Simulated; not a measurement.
Level of theory: DFT PBE, scalar-relativistic, plane waves, PAW. All cells share a 420 eV cutoff and Γ-centred k meshes spaced about 0.3 Å⁻¹ or finer (0.25 for metals, 2π included). No spin polarisation.

All energies are static (0 K, no zero-point motion).

Two forms of In3TeMo3 were relaxed alike.

A.

```cif
data_structure
_symmetry_space_group_name_H-M 'P6_3/m'
_symmetry_Int_Tables_number 176
_cell_length_a 9.1526
_cell_length_b 9.1526
_cell_length_c 4.5060
_cell_angle_alpha 90.000
_cell_angle_beta 90.000
_cell_angle_gamma 120.000
_cell_volume 326.89
loop_
_atom_site_label
_atom_site_type_symbol
_atom_site_symmetry_multiplicity
_atom_site_Wyckoff_symbol
_atom_site_fract_x
_atom_site_fract_y
_atom_site_fract_z
_atom_site_occupancy
In1 In 6 h 0.37418 0.97389 0.25000 1
Te1 Te 2 d 0.33333 0.66667 0.75000 1
Mo1 Mo 6 h 0.83875 0.00457 0.25000 1
```

B.

```cif
data_structure
_symmetry_space_group_name_H-M 'R-3m:H'
_symmetry_Int_Tables_number 166
_cell_length_a 5.6175
_cell_length_b 5.6175
_cell_length_c 16.2004
_cell_angle_alpha 90.000
_cell_angle_beta 90.000
_cell_angle_gamma 120.000
_cell_volume 442.73
loop_
_atom_site_label
_atom_site_type_symbol
_atom_site_symmetry_multiplicity
_atom_site_Wyckoff_symbol
_atom_site_fract_x
_atom_site_fract_y
_atom_site_fract_z
_atom_site_occupancy
In1 In 6 c 0.33333 0.66667 0.97970 1
In2 In 3 a 0.00000 0.00000 0.00000 1
Te1 Te 3 b 0.66667 0.33333 0.83333 1
Mo1 Mo 9 d 0.16667 0.33333 0.83333 1
```

Problem. Which is lower in energy, and by how much?

Solution. A is lower, by 121 meV/atom. A has space group P6_3/m (No. 176), 23.3 Å³/atom and no gap on its mesh; B has space group R-3m (No. 166), 21.1 Å³/atom and no gap. Counting In or Mo atoms around Te (for each partner element, those within 1.25 times its shortest distance or 1.15 times the sum of covalent radii, where it is the nearest in units of that sum or under 1.3; a plus sign parts groups by distance over the sum of covalent radii), A has Te 3+6 and B has Te 8. The lower one is the more open, so pressure narrows the difference. Even the lower one lies +0.36 eV/atom against the reference forms of the elements (uncorrected), so neither is stable at this level. In A, In has 1 Te at 3.03 Å, 4 Mo at 3.04–3.14 Å, 2 In at 3.08 Å and 2 Te at 3.47 Å; Te has 3 In at 3.03 Å and 6 In at 3.47 Å; around Mo lie 6 Mo at 2.59–2.71 Å and 4 In at 3.04–3.14 Å. In B, around In on a site of symmetry 3m lie 3 Mo at 2.87 Å, 1 Te at 3.03 Å and 6 In at 3.26–3.31 Å; around Te lie 6 Mo at 2.81 Å and 2 In at 3.03 Å; Mo is surrounded by 2 Te at 2.81 Å, 4 Mo at 2.81 Å, 2 In at 2.87 Å and 2 In at 3.15 Å; 1 more site not described. Both come from trial cells of a structure search.

Spin–orbit coupling, which can matter for Te, is left out. Trial moments fell under 0.15 μB along the way in P6_3/m and R-3m; another start might hold them. Cells relaxed within their symmetry can be saddle points.

Wall time of the runs with 7 to 14 atoms in the input, where recorded: PBE cell relaxation (2 runs), 75 to 84 s each on 1 to 4 threads; PBE single point (2 runs), 83 s to 1.8 min each on one thread. They ran on Arm Neoverse V2. Launch command of the longest: `dft run input.yaml --threads 1 --pin off --max-ram 2560MiB --backend cpu --events-out ev --progress --plain --runs-dir out`. The times give a sense of scale, and aren't a controlled comparison. The hosts were shared, and the program was a development build.
